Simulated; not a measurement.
All numbers below come from an electronic-structure code, DFT PBE, scalar-relativistic, plane waves, PAW. Cutoff 420 eV, Γ-centred meshes of about 0.25 Å⁻¹ or finer for metals and 0.3 Å⁻¹ for insulators (2π included), Gaussian smearing. Collinear spin where magnetic atoms keep a moment.

Temperature and zero-point effects are left out.

Compare these two cells of CoBr4, each relaxed at this level.

A. (ferromagnetic moments up to 2.7 μB)

Space group I-43m (No. 217). a = 7.753 Å, b = 7.753 Å, c = 7.753 Å, α = 90.00°, β = 90.00°, γ = 90.00°
```json
{"atom": "Co", "site": "2a", "symmetry": "-43m", "x": "0.0000", "y": "0.0000", "z": "0.0000"}
{"atom": "Br", "site": "8c", "symmetry": ".3m", "x": "0.3301", "y": "0.3301", "z": "0.3301"}
```

B. (ferromagnetic moments up to 2.7 μB)

Space group R3m:H (No. 160). a = 7.967 Å, b = 7.967 Å, c = 13.090 Å, α = 90.00°, β = 90.00°, γ = 120.00°
```csv
atom,site,symmetry,x,y,z
Co,3a,3m,0.3333,0.6667,0.0680
Br,9b,.m,0.4892,0.5108,0.1261
Br,3a,3m,0.3333,0.6667,0.8937
```

Question: Which is lower in energy, and by how much?

Answer: They are level within the accuracy (under 1 meV/atom apart). A has space group I-43m (No. 217), 46.6 Å³/atom and a gap of 0.29 eV on its mesh; B has space group R3m (No. 160), 48.0 Å³/atom and a gap of 0.26 eV. Counting Br atoms around Co (those within 1.25 times the shortest such distance or 1.15 times the sum of covalent radii), A and B both have Co 4. Both come from trial cells of a structure search, whose lowest cell (Cmmm, 31.7 Å³/atom) lies 21 meV/atom below the lower of the two.

No dispersion correction is applied, so the spacing and binding between layers, chains or molecules are poorly described (I-43m, R3m), and this can change margins and order among such cells. Kohn–Sham gaps at this level usually fall short of measured ones. No Hubbard U is applied to the 3d shell of Co. The magnetic state reached may not be the lowest. Small gaps are read on the mesh alone, and bands can cross between its points. Cells relaxed within their symmetry can be saddle points. Some structure types and database cells were kept out of the candidates from the start, so a known form may be missing.

Run times: 3 of the runs behind this (PBE cell relaxation; inputs of 5 atoms) took 39 s to 9.2 min of wall time each, on one thread of Intel Xeon 6975P-C (Granite Rapids). Launch command: `dft run input.yaml --threads 1 --pin off --max-ram 2560MiB --backend cpu --events-out ev --progress --plain --runs-dir out`. The hosts were shared, so the times are rough. The program was a development build.
